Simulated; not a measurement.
K3NaS2O8 — K-39 NMR of the central transition

Cell: a COD entry, its atoms then relaxed with PBE in this cell.

Space group P-3m1 (No. 164); a = 5.6801, c = 7.3090 Å, γ = 120.00°.

| site | Wyckoff | site symmetry | x | y | z |
| --- | --- | --- | --- | --- | --- |
| K1 | 1a | -3m. | 0.0000 | 0.0000 | 0.0000 |
| K2 | 2d | 3m. | 0.6667 | 0.3333 | 0.6745 |
| Na | 1b | -3m. | 0.0000 | 0.0000 | 0.5000 |
| S | 2d | 3m. | 0.6667 | 0.3333 | 0.2305 |
| O7 | 2d | 3m. | 0.6667 | 0.3333 | 0.0289 |
| O9 | 6i | .m. | 0.8098 | 0.1902 | 0.3030 |

One atom of each set is listed.

All values are calculated (DFT, r2SCAN, plane waves and PAW, scalar-relativistic, 500 eV cutoff, Γ-centred 5×5×4 k-points, Fermi–Dirac smearing 0.02 eV), not measured.

K-39 has I = 3/2 and Q = 60.30 mb (Pyykkö 2018); at 35.2 T its Larmor frequency is ν₀ = 70.0 MHz. Only the quadrupole interaction is simulated: positions count from each site's isotropic chemical shift, and J coupling is left out, as are shift anisotropy and dipolar coupling, which fast spinning averages.

Task: Simulate the second-order pattern (fast magic-angle spinning, Gaussian broadening 0.1 kHz) of site K1 (12 O at 2.90–3.29 Å).

Result: The calculation gives C_Q = -1.88 MHz and η = 0.00, so ν_Q = 0.942 MHz and the centre of gravity lies at -18.1 ppm (-1.27 kHz).

```csv
offset (kHz),height
-3.307,0
-3.230,0
-3.152,3
-3.074,4
-2.997,5
-2.919,5
-2.841,5
-2.764,5
-2.686,5
-2.608,5
-2.530,5
-2.453,5
-2.375,5
-2.297,6
-2.220,6
-2.142,6
-2.064,14
-1.987,65
-1.909,72
-1.831,51
-1.754,43
-1.676,38
-1.598,36
-1.521,34
-1.443,34
-1.365,33
-1.288,33
-1.210,33
-1.132,34
-1.054,35
-0.977,36
-0.899,38
-0.821,41
-0.744,45
-0.666,52
-0.588,66
-0.511,100
-0.433,67
-0.355,6
-0.278,0
```

An axis of threefold or higher order runs through K1, so V_zz lies along it and η is zero.

The largest force is 0.7 eV/Å, so the atoms aren't at the calculated equilibrium and relaxing them would move these values.

Cost: the run behind this (14 atoms in its input) took 39 s of wall time on one thread of Intel Xeon Platinum 8259CL (Skylake/Cascade Lake). Launch command: `dft run input.yaml --threads 1 --pin off --max-ram 2560MiB --backend cpu --events-out ev --progress --plain --runs-dir out`. The host was shared, and the program was a development build.
